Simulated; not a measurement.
These are results of an electronic-structure code, DFT PBE, scalar-relativistic, plane waves, PAW, and for the lanthanide a 4f-in-core norm-conserving potential, not measurements. Cutoff 770 eV, Γ-centred meshes of about 0.25 Å⁻¹ or finer for metals and 0.3 Å⁻¹ for insulators (2π included), Gaussian smearing. No spin polarisation.

Relaxed structures of ErB4, with energies over the first row. Coordination counts B atoms around Er (those within 1.25 times the shortest such distance or 1.15 times the sum of covalent radii, 1.27 where that leaves under three; a plus sign parts nearer from farther groups).

```
#      form            sites  V (Å³/atom)  coordination  ΔE (meV/atom)
1     P-6m2  Er 1b; B 3j, 1c         11.4       Er 12+6              0
2  P6_3/mmc  Er 2a; B 6h, 2c         11.5       Er 12+6             13
3    I4/mmm  Er 2b; B 4d, 4e          8.9       Er 16+2            132
```

A further structure, relaxed alike:

```yaml
crystal:
  lattice:
    - [4.06341, 0.00000, 0.00000]
    - [0.00000, 4.06341, 0.00000]
    - [0.00000, 0.00000, 3.36266]
  atoms:
    - { symbol: Er, position: [0.50000, 0.50000, 0.00000] }
    - { symbol: B, position: [0.70309, 0.00000, 0.50000] }
    - { symbol: B, position: [0.29691, 0.00000, 0.50000] }
    - { symbol: B, position: [0.00000, 0.70309, 0.50000] }
    - { symbol: B, position: [0.00000, 0.29691, 0.50000] }
```

Q: Place it among the others.

A: It falls between rows 2 and 3, 27 meV/atom above row 1, with space group P4/mmm (No. 123) and 11.1 Å³/atom. Counting B atoms around Er, this cell has Er 16 and row 1 has Er 12+6. This cell and row 1 both hold B–B nets. Er is surrounded by 16 B at 2.76 Å; B has 3 B at 1.65–1.71 Å, 1 B at 2.41 Å and 4 Er at 2.76 Å.

The k mesh leaves some 4 meV/atom of noise in the energy of each metallic cell. With atoms moved at random, row 2 (by 57 meV/atom) and the further cell (by 78 meV/atom) fell into a lower structure. Row 1 and row 3 had no clear such test and can be saddle points. The part of the Crystallography Open Database at hand lists ErB4 in space group No. 127, which no cell shown has.

The lanthanide is trivalent by construction, without f bands, f moments or other valences.

Time and hardware: 4 of the runs behind this (PBE cell relaxation; inputs of 5 to 10 atoms) needed 20 s to 3.2 min of wall time each, on one thread of Intel Xeon 6975P-C (Granite Rapids). Launch command: `dft run input.yaml --threads 1 --pin off --max-ram 2816MiB --backend cpu --events-out ev --progress --plain --runs-dir out`. The hosts were shared, and the program was a development build.
